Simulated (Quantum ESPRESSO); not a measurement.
## BP (F-43m): zone-centre phonons

Aim: the zone-centre modes of BP (F-43m).

Main program and level: Quantum ESPRESSO 7.5; DFT LDA, scalar-relativistic, plane waves, PseudoDojo norm-conserving pseudopotentials.

## (1) The starting structure

It takes space group F-43m (No. 216, cubic). The conventional cell has a = 4.538 Å, b = 4.538 Å, c = 4.538 Å, α = 90.00°, β = 90.00°, γ = 90.00°. Nearest to B lie 4 P at 1.97 Å. Nearest to P lie 4 B at 1.97 Å. Farther neighbours are not listed.

## (2) A first look

Before anything dear is run, a loose run with smearing shows whether this is a metal and how far the cell is from rest.

Contents of probe.in:

```
&CONTROL
  calculation = 'scf'
  prefix      = 'x'
  outdir      = './tmp'
  pseudo_dir  = './pseudo'
  tprnfor     = .true.
  tstress     = .true.
  verbosity   = 'high'
/
&SYSTEM
  ibrav       = 0
  nat         = 2
  ntyp        = 2
  ecutwfc     = 84.0
  occupations = 'smearing'
  smearing    = 'gaussian'
  degauss     = 0.01
/
&ELECTRONS
  conv_thr         = 1.0d-07
  mixing_beta      = 0.7
  electron_maxstep = 100
/
ATOMIC_SPECIES
 B      10.8100  B.upf
 P      30.9738  P.upf
CELL_PARAMETERS angstrom
    -2.269000000    0.000000000    2.269000000
     0.000000000    2.269000000    2.269000000
    -2.269000000    2.269000000    0.000000000
ATOMIC_POSITIONS crystal
 B      0.000000000   0.000000000   0.000000000
 P      0.250000000   0.250000000   0.250000000
K_POINTS automatic
 6 6 6 0 0 0
```

Started as:

```bash
$ OMP_NUM_THREADS=1 mpirun -n 4 pw.x -nk 4 -in probe.in > probe.out
```

What it wrote:

```text
[banners, grids, parts of the stress and lines that vanish by symmetry left out]
Program PWSCF v.7.5
     Message from routine setup:
     using ibrav=0 with symmetry is DISCOURAGED, use correct ibrav instead
[...]
kinetic-energy cutoff     =      84.0000  Ry
     charge density cutoff     =     336.0000  Ry
     scf convergence threshold =      1.0E-07
[...]
Exchange-correlation= SLA  PW   NOGX NOGC
                           (   1   4   0   0   0   0   0)
[...]
24 Sym. Ops. (no inversion) found
[...]
(     0          1          0      )
                  (     0          0          1      )
[...]
(  0.0000000  1.0000000  0.0000000 )
                  ( -0.0000000 -0.0000000  1.0000000 )
[...]
(     1          0         -1      )
                  (     0          0         -1      )
[...]
(  0.0000000  1.0000000  0.0000000 )
[...]
(    -1          0          1      )
                  (    -1          0          0      )
[...]
( -0.0000000 -0.0000000  1.0000000 )
                  (  0.0000000 -1.0000000 -0.0000000 )
[...]
number of k points=    16  Gaussian smearing, width (Ry)=  0.0100
[...]
End of self-consistent calculation
[...]
the Fermi energy is     9.6463 ev
!    total energy              =     -19.88983981 Ry
[...]
convergence has been achieved in   6 iterations
[...]
atom    1 type  1   force =    -0.00000000    0.00000000    0.00000000
     atom    2 type  2   force =    -0.00000000    0.00000000   -0.00000000
[...]
Total force =     0.000000     Total SCF correction =     0.000000
[...]
total   stress  (Ry/bohr**3)                   (kbar)     P=      -54.31
[...]
XML data file, charge density, pseudopotentials, collected wavefunctions

   JOB DONE.
```

Wall time 2 s (4 MPI ranks of Intel Xeon Platinum 8375C at 2.90GHz (Ice Lake), shared host).

This step gave:

```
volume per atom   : 11.68 Å³
pressure          : -5.431 GPa
gap on the k-mesh : 1.315 eV
```

A gap of 1.3 eV opens on this mesh, so the crystal is taken as an insulator; the start stands at -5.4 GPa.

## (3) Relaxation

The relaxation runs at a cutoff a fifth above that of the response, since stress converges more slowly with the basis than frequencies do. Forces and stress are brought to rest with tight thresholds.

Contents of relax.in:

```
&CONTROL
  calculation   = 'vc-relax'
  prefix        = 'x'
  outdir        = './tmp'
  pseudo_dir    = './pseudo'
  tprnfor       = .true.
  tstress       = .true.
  forc_conv_thr = 2.0d-05
  etot_conv_thr = 1.0d-07
  nstep         = 40
/
&SYSTEM
  ibrav       = 0
  nat         = 2
  ntyp        = 2
  ecutwfc     = 101
  occupations = 'fixed'
  nbnd        = 6
/
&ELECTRONS
  conv_thr         = 1.0d-11
  mixing_beta      = 0.7
  electron_maxstep = 100
/
&IONS
/
&CELL
  press_conv_thr = 0.2
/
ATOMIC_SPECIES
 B      10.8100  B.upf
 P      30.9738  P.upf
CELL_PARAMETERS angstrom
    -2.269000000    0.000000000    2.269000000
     0.000000000    2.269000000    2.269000000
    -2.269000000    2.269000000    0.000000000
ATOMIC_POSITIONS crystal
 B      0.000000000   0.000000000   0.000000000
 P      0.250000000   0.250000000   0.250000000
K_POINTS automatic
 10 10 10 0 0 0
```

Started as:

```bash
$ OMP_NUM_THREADS=1 mpirun -n 4 pw.x -nk 4 -in relax.in > relax.out
```

What it wrote:

```text
[banners, grids, parts of the stress and lines that vanish by symmetry left out]
[banner, memory and clock lines left out]
Program PWSCF v.7.5

[...]
kinetic-energy cutoff     =     101.0000  Ry
     charge density cutoff     =     404.0000  Ry
     scf convergence threshold =      1.0E-11
[...]
energy convergence thresh.=      1.0E-07
     force convergence thresh. =      2.0E-05
     press convergence thresh. =      2.0E-01
     Exchange-correlation= SLA  PW   NOGX NOGC
                           (   1   4   0   0   0   0   0)
[...]
24 Sym. Ops. (no inversion) found
[...]
number of k points=    47
[...]
End of self-consistent calculation
[...]
highest occupied, lowest unoccupied level (ev):     9.0220   10.2231
!    total energy              =     -19.89112472 Ry
[...]
convergence has been achieved in  10 iterations
[...]
atom    1 type  1   force =    -0.00000000    0.00000000   -0.00000000
     atom    2 type  2   force =     0.00000000   -0.00000000    0.00000000
     Total force =     0.000000     Total SCF correction =     0.000000
[...]
total   stress  (Ry/bohr**3)                   (kbar)     P=      -55.50
[...]
number of bfgs steps    =   0
[...]
CELL_PARAMETERS (angstrom)
[...]
ATOMIC_POSITIONS (crystal)
B               -0.0000000000        0.0000000000        0.0000000000
P                0.2500000000        0.2500000000        0.2500000000
[...]
New effective cutoffs (rho, wfc):  409.23  102.91
[...]
End of self-consistent calculation
[...]
highest occupied, lowest unoccupied level (ev):     9.4088   10.5781
!    total energy              =     -19.89211472 Ry
[...]
convergence has been achieved in   7 iterations
[...]
atom    1 type  1   force =    -0.00000000   -0.00000000   -0.00000000
     atom    2 type  2   force =     0.00000000    0.00000000    0.00000000
     Total force =     0.000000     Total SCF correction =     0.000000
[...]
total   stress  (Ry/bohr**3)                   (kbar)     P=       -9.35
[...]
number of bfgs steps    =   1
[...]
CELL_PARAMETERS (angstrom)
[...]
ATOMIC_POSITIONS (crystal)
B               -0.0000000000       -0.0000000000        0.0000000000
P                0.2500000000        0.2500000000        0.2500000000
[...]
New effective cutoffs (rho, wfc):  410.78  103.30
[...]
End of self-consistent calculation
[...]
highest occupied, lowest unoccupied level (ev):     9.4868   10.6497
!    total energy              =     -19.89214105 Ry
[...]
convergence has been achieved in   9 iterations
[...]
atom    1 type  1   force =    -0.00000000    0.00000000    0.00000000
     atom    2 type  2   force =     0.00000000    0.00000000   -0.00000000
     Total force =     0.000000     Total SCF correction =     0.000000
[...]
total   stress  (Ry/bohr**3)                   (kbar)     P=        0.45
[...]
number of bfgs steps    =   2
[...]
CELL_PARAMETERS (angstrom)
[...]
ATOMIC_POSITIONS (crystal)
B                0.0000000000       -0.0000000000        0.0000000000
P                0.2500000000        0.2500000000        0.2500000000
[...]
New effective cutoffs (rho, wfc):  410.71  103.29
[...]
End of self-consistent calculation
[...]
highest occupied, lowest unoccupied level (ev):     9.4832   10.6464
!    total energy              =     -19.89214111 Ry
[...]
convergence has been achieved in   6 iterations
[...]
atom    1 type  1   force =    -0.00000000   -0.00000000    0.00000000
     atom    2 type  2   force =     0.00000000    0.00000000    0.00000000
     Total force =     0.000000     Total SCF correction =     0.000000
[...]
total   stress  (Ry/bohr**3)                   (kbar)     P=       -0.00
[...]
bfgs converged in   4 scf cycles and   3 bfgs steps
[...]
End of BFGS Geometry Optimization
     Final enthalpy           =     -19.8921411072 Ry
     File ./tmp/x.bfgs deleted, as requested
[...]
CELL_PARAMETERS (angstrom)
[...]
ATOMIC_POSITIONS (crystal)
B                0.0000000000       -0.0000000000        0.0000000000
P                0.2500000000        0.2500000000        0.2500000000
[...]
Final scf calculation at the relaxed structure.
[...]
kinetic-energy cutoff     =     101.0000  Ry
     charge density cutoff     =     404.0000  Ry
     scf convergence threshold =      1.0E-13
[...]
press convergence thresh. =      2.0E-01
     Exchange-correlation= SLA  PW   NOGX NOGC
                           (   1   4   0   0   0   0   0)
[...]
24 Sym. Ops. (no inversion) found
[...]
number of k points=    47
[...]
c_bands:  1 eigenvalues not converged
     c_bands:  1 eigenvalues not converged
     c_bands:  1 eigenvalues not converged
     c_bands:  1 eigenvalues not converged
     c_bands:  1 eigenvalues not converged
[...]
End of self-consistent calculation
[...]
highest occupied, lowest unoccupied level (ev):     9.4832   10.6464
!    total energy              =     -19.89213972 Ry
[...]
convergence has been achieved in  10 iterations
[...]
atom    1 type  1   force =     0.00000000    0.00000000    0.00000000
     atom    2 type  2   force =    -0.00000000   -0.00000000   -0.00000000
     Total force =     0.000000     Total SCF correction =     0.000000
[...]
total   stress  (Ry/bohr**3)                   (kbar)     P=       -0.01
[...]
XML data file, charge density, pseudopotentials, collected wavefunctions
```

Elapsed: 16 s, on 4 MPI ranks; 64 s of CPU time.

Step by step:

| step | energy less that of the first step (eV) | largest force (eV/Å) | pressure (GPa) | volume (Å³) |
| --- | --- | --- | --- | --- |
| 1 | 0.0000 | 0.0000 | -5.55 | 23.36 |
| 2 | -0.0135 | 0.0000 | -0.93 | 22.71 |
| 3 | -0.0138 | 0.0000 | 0.04 | 22.58 |
| 4 | -0.0138 | 0.0000 | 0.00 | 22.59 |
| 5 | -0.0138 | 0.0000 | 0.00 | 22.59 |

| conventional cell, symmetrised | before | after | change |
| --- | --- | --- | --- |
| a (Å) | 4.538 | 4.487 | -1.1 % |
| b (Å) | 4.538 | 4.487 | -1.1 % |
| c (Å) | 4.538 | 4.487 | -1.1 % |
| volume (Å³/atom) | 11.68 | 11.29 | -3.3 % |

The relaxed structure:

```xyz
2
Lattice="-2.2436 0.0000 2.2436 0.0000 2.2436 2.2436 -2.2436 2.2436 0.0000" Properties=species:S:1:pos:R:3 pbc="T T T"
B     0.0000    0.0000    0.0000
P    -1.1218    1.1218    1.1218
```

The last row of the table of steps is pw.x's closing run on a basis chosen anew for the final cell, so its energy can jump.

This step gave:

| Quantity | Value |
| --- | --- |
| volume per atom | 11.29 Å³ |
| pressure | -0.001 GPa |
| gap on the k-mesh | 1.163 eV |

The volume changes by -3.3 % from the cell with which this run began.

## (4) Ground state

Perturbation theory inherits every error of the wavefunctions, so the threshold is set near the limit of the arithmetic. With a gap, occupations are fixed, which also allows the response to an electric field.

Contents of scf.in:

```
&CONTROL
  calculation = 'scf'
  prefix      = 'x'
  outdir      = './tmp'
  pseudo_dir  = './pseudo'
  tprnfor     = .true.
  tstress     = .true.
/
&SYSTEM
  ibrav       = 0
  nat         = 2
  ntyp        = 2
  ecutwfc     = 84.0
  occupations = 'fixed'
  nbnd        = 6
/
&ELECTRONS
  conv_thr         = 1.0d-12
  mixing_beta      = 0.7
  electron_maxstep = 100
/
ATOMIC_SPECIES
 B      10.8100  B.upf
 P      30.9738  P.upf
CELL_PARAMETERS angstrom
    -2.243553679    0.000000000    2.243553679
     0.000000000    2.243553679    2.243553679
    -2.243553679    2.243553679    0.000000000
ATOMIC_POSITIONS crystal
 B      0.000000000   0.000000000   0.000000000
 P      0.250000000   0.250000000   0.250000000
K_POINTS automatic
 12 12 12 0 0 0
```

Started as:

```bash
$ OMP_NUM_THREADS=1 mpirun -n 4 pw.x -nk 4 -in scf.in > scf.out
```

What it wrote:

```text
[banners, grids, parts of the stress and lines that vanish by symmetry left out]
[banner, memory and clock lines left out]
Program PWSCF v.7.5

[...]
kinetic-energy cutoff     =      84.0000  Ry
     charge density cutoff     =     336.0000  Ry
     scf convergence threshold =      1.0E-12
[...]
Exchange-correlation= SLA  PW   NOGX NOGC
                           (   1   4   0   0   0   0   0)
[...]
24 Sym. Ops. (no inversion) found
[...]
number of k points=    72
[...]
c_bands:  1 eigenvalues not converged
[...]
End of self-consistent calculation
[...]
highest occupied, lowest unoccupied level (ev):     9.4831   10.6405
!    total energy              =     -19.89214088 Ry
[...]
convergence has been achieved in  10 iterations
[...]
atom    1 type  1   force =    -0.00000000    0.00000000   -0.00000000
     atom    2 type  2   force =    -0.00000000    0.00000000   -0.00000000
     Total force =     0.000000     Total SCF correction =     0.000000
[...]
total   stress  (Ry/bohr**3)                   (kbar)     P=       -0.10
[...]
XML data file, charge density, pseudopotentials, collected wavefunctions
```

It took 4.6 s on 4 MPI ranks; 18 s of CPU time.

Read from the output:

* pressure: -0.01 GPa
* gap on the k-mesh: 1.157 eV

The cell stands at -0.01 GPa, close enough for phonons.

(Part 1 of 4 ends here.)

[Host names and launcher messages were left out of these logs when they were recorded.]

[Logs are printed without paths, hosts, clocks, repeated set-up lines and the standing remarks that a program may print on its own settings, such as how far it seeks lower states.]

[Hosts, paths, dates, database ids (printed as entryN), source tags and the programs' standing remarks are cut or masked in the printed files.]
